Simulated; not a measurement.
**Calculated with an electronic-structure code: CsHgBr$_{3}$, settings compared**

Input:

```yaml
crystal:
  lattice:
    - [5.689308, 0.0, 0.0]
    - [0.0, 5.689308, 0.0]
    - [0.0, 0.0, 5.689308]
  atoms:
    - { symbol: Cs, position: [0.0, 0.0, 0.0] }
    - { symbol: Hg, position: [0.5, 0.5, 0.5] }
    - { symbol: Br, position: [0.0, 0.5, 0.5] }
    - { symbol: Br, position: [0.5, 0.0, 0.5] }
    - { symbol: Br, position: [0.5, 0.5, 0.0] }
  symmetry: { tolerance: 0.0003 }
kpoints:
  mp_grid: { grid: [3, 3, 3], shift: [0, 0, 0] }
magnetization:
  spin_polarized: false
scf:
  occupations: { method: fermi_dirac, width: 0.0655 }
hamiltonian:
  pseudopotentials: { kind: paw }
  xc: r2scan
basis:
  ecutwfc: 500
output:
  forces: true
  stress: true
  eigenvalues: true
relax:
  max_steps: 40
  cell: {}
```

Launch command:

```bash
dft run input.yaml --threads 1 --pin off --max-ram 2560MiB --backend cpu --events-out ev --progress --plain --runs-dir out
```

Origin of the cell: a known structure type with other elements, at an estimated volume, so it need not be a known compound.

Output of this run (shortened):

```
Pseudopotentials: kind: paw
Pseudopotential: Cs, paw, valence charge 9, recommended cutoff 500 eV (meta_gga), Cs.paw
Pseudopotential: Hg, paw, valence charge 20, recommended cutoff 500 eV (meta_gga), Hg.paw
Pseudopotential: Br, paw, valence charge 7, recommended cutoff 500 eV (meta_gga), Br.paw
Functional definition: r2SCAN
  exchange = r2scan_x(k0 = k0, k1 = k1, a1 = a1)
  correlation = r2scan_c
Crystal: 5 atoms, lattice volume = 184.153 Å³
Basis set: ecut = 500 eV, 4697 PW (Γ), exchange–correlation on 180×180×180 points (64 copies of the dense FFT grid, shifted against one another)
Bands: 30, of which v1, the nominal top of the filled ones, is band 25 counted from 1 (24 counted from 0)
Symmetry: 48 space group operations
[… 11 lines left out …]
Initial density: superposition of atomic densities (neutral atoms: chi_scale 0, normalization atom), corrected by the library's trained network
Functional: x = r2scan, c = r2scan; τ floored in thin density (d = 2e-4 eV/Å³)
SCF iter   1: F=—  HF=-27898.133172 eV  Δρ=4.80e-3  dr2=3.48e-2  dr2_τ=3.52e-2
SCF iter   2: F=—  HF=-27898.148720 eV  Δρ=2.16e-3  dr2=5.78e-3  dr2_τ=1.06e-3  defer=2
SCF iter   3: F=—  HF=-27898.148747 eV  Δρ=5.53e-4  dr2=5.29e-4  dr2_τ=2.97e-5  defer=2
SCF iter   4: F=—  HF=-27898.148804 eV  Δρ=1.18e-4  dr2=2.14e-5  dr2_τ=3.19e-6  defer=2
SCF iter   5: F=—  HF=-27898.148747 eV  Δρ=2.30e-5  dr2=1.39e-6  dr2_τ=3.43e-7  defer=2
SCF iter   6: F=-27898.148748 eV  HF=-27898.148748 eV  Δρ=5.99e-6  dr2=7.97e-8  dr2_τ=7.50e-9
relax step   1: F+E_penalty+E_count = -27898.148748 eV  Δ(F+E_penalty+E_count) = +0.000e0 eV  max|allowed force component| = 0.0 eV/Å  Δτ_max = 0.0000 Å  P = -1.089 GPa  Ω = 184.153 Å³  (6 SC […]
relax step   2: F+E_penalty+E_count = -27898.173986 eV  Δ(F+E_penalty+E_count) = -2.524e-2 eV  max|allowed force component| = 0.0 eV/Å  Δτ_max = 0.0000 Å  P = -0.419 GPa  Ω = 179.012 Å³  ener […]
relax step   3: F+E_penalty+E_count = -27898.178096 eV  Δ(F+E_penalty+E_count) = -4.110e-3 eV  max|allowed force component| = 0.0 eV/Å  Δτ_max = 0.0000 Å  P = +0.044 GPa  Ω = 175.942 Å³  ener […]
relax step   4: F+E_penalty+E_count = -27898.177067 eV  Δ(F+E_penalty+E_count) = +1.029e-3 eV  max|allowed force component| = 0.0 eV/Å  Δτ_max = 0.0000 Å  P = +0.040 GPa  Ω = 175.942 Å³  stress off target by 4.04e-2 GPa […]
SCF 4 converged in 5 iterations: F = -27898.177067 eV  dr2 = 7.88e-12
basis re-selected at this cell: Δ(F+E_penalty+E_count) = +1.029e-3 eV, ΔP = -0.004 GPa vs the last step (what re-selecting the basis moved, of the pressure what is left beyond the Pulay corre […]
SCF converged after 5 iterations
Free energy (F): -27898.177067 eV
Harris-Foulkes:  -27898.177067 eV  (|F-HF|=1.09e-11)
Internal energy: -27898.156389 eV  (E = F + TS)
E sigma→0 (E₀):  -27898.166728 eV
Entropy (-TS):   -0.020678 eV (-4.136 meV/atom)
Fermi energy:    3.351202 eV
--- Per-component energies (eV) ---
  E_band       = -695.209238
  E_kinetic    = 1145.957544
  E_local      = -5269.737897  (includes V_loc(G=0)·N_el)
  E_nonlocal   = 315.727450
  E_hartree    = 2175.116087
  E_xc         = -1121.658568
  E_vxc        = -768.731830  (∫ρ·V_xc dr)
  E_paw        = -21876.088313  (= ΣΔE_a)
  E_vpaw       = -512.283750  (= ΣTr[D̂ρ^β])
  E_aug_tail   = 0.000391  (compensation charges beyond the density's cutoff)
  E_vtau       = 43.626707  (kinetic-family band-sum trace: ∫τ·v_τ [+ j·A + Jᵃ·Aᵃ] dr)
  E_ewald      = -3266.899453
  E_core_change = -0.573630  (= ΣΔE_core)
  E_smearing   = -0.020678  (= −TS)
  Σ components = -27898.177067   (vs F -27898.177067, Δ=0.00e0)
--- Forces (eV/Å), atoms counted from 1 ---
  atom   1  Cs    -0.000000    -0.000000    -0.000000
  atom   2  Hg     0.000000     0.000000     0.000000
  atom   3  Br     0.000000    -0.000000     0.000000
  atom   4  Br    -0.000000    -0.000000     0.000000
  atom   5  Br    -0.000000    -0.000000    -0.000000
  max |Σ_I F_I| component: 0.0 eV/Å
--- Stress (GPa, compression-positive) ---
        0.040408       0.000000       0.000000
        0.000000       0.040408      -0.000000
        0.000000      -0.000000       0.040408
  P = ⅓ Tr σ = 0.0404 GPa (0.404 kbar)
--- Relaxed structure (3 steps of the walk, 3 accepted, 1 SCFs on fresh bases) ---
  F+E_penalty+E_count = -27898.177067 eV   max|allowed force component| = 0.0 eV/Å   (the final SCF, on the basis selected at the relaxed cell)
  cell:  # Å, volume = 175.9424 Å³
    - [5.603467, 0.0, 0.0]
    - [0.0, 5.603467, 0.0]
    - [0.0, 0.0, 5.603467]
  atoms:
    - { symbol: Cs, position: [0.0, 0.0, 0.0] }
    - { symbol: Hg, position: [0.5, 0.5, 0.5] }
    - { symbol: Br, position: [0.0, 0.5, 0.5] }
    - { symbol: Br, position: [0.5, 0.0, 0.5] }
    - { symbol: Br, position: [0.5, 0.5, 0.0] }
```

The same input was run again with these changes:

1. `scf.algorithm` default → direct_min
2. `scf.mixing.algorithm` default → anderson; `scf.mixing.beta` default → 0.5; `scf.mixing.ndim` default → 8; `magnetization` { spin_polarized: false } → { spin_polarized: true } (starts: small); `hamiltonian.pseudopotentials` { kind: paw } → { kind: nc, accuracy: standard }; typed moments: Cs1 0.2, Hg2 0.2, Br3 0.2, Br4 0.2, Br5 0.2
3. `scf.mixing.preconditioner` default → none; `hamiltonian.dispersion` default → d4; `scf.occupations.width` 0.0655 → default; `scf.occupations.method` fermi_dirac → tetrahedron
4. `kpoints.mp_grid.grid` [3, 3, 3] → [1, 1, 1]; `scf.max_iter` default → 60

| run | end | SCF iterations | volume (Å³/atom) | max force component (eV/Å) | moment (μB) | ΔE(σ→0) (meV/atom) |
| --- | --- | --- | --- | --- | --- | --- |
| base | converged | 23 | 35.19 | 0.000 | – | 0 |
| 1 | converged | 20 | 35.19 | 0.000 | – | 0.00 |
| 2 | converged | 92 | 34.82 | 0.000 | 0.00 | – |
| 3 | converged | 41 | 34.83 | 0.000 | – | – |
| 4 | converged | 50 | 37.80 | 0.000 | – | 454.32 |

Energies are compared only where functional, datasets, charge and starting cell are the same.

Run 4 relaxed to another structure than the base run, so its differences aren't those of the setting alone.

Not properties of the system: run 4 (one k-point for a small cell).

Caveats of the base run: no spin-orbit coupling, though heavy elements are present; the k mesh is coarse if the cell is a metal; the relaxation held the start's symmetry, so the end may be a saddle point.

Run 2: a starting moment was lost; the cutoff lies below the datasets' advice; the norm-conserving files were made for PBE, not for this functional.
Run 3: forces and stress under tetrahedra may miss the slope of the energy.

The base run took 27 s on 1 thread of Arm Neoverse V1, with other jobs on the host, peak memory 0.76 GiB, from the program's own first density.
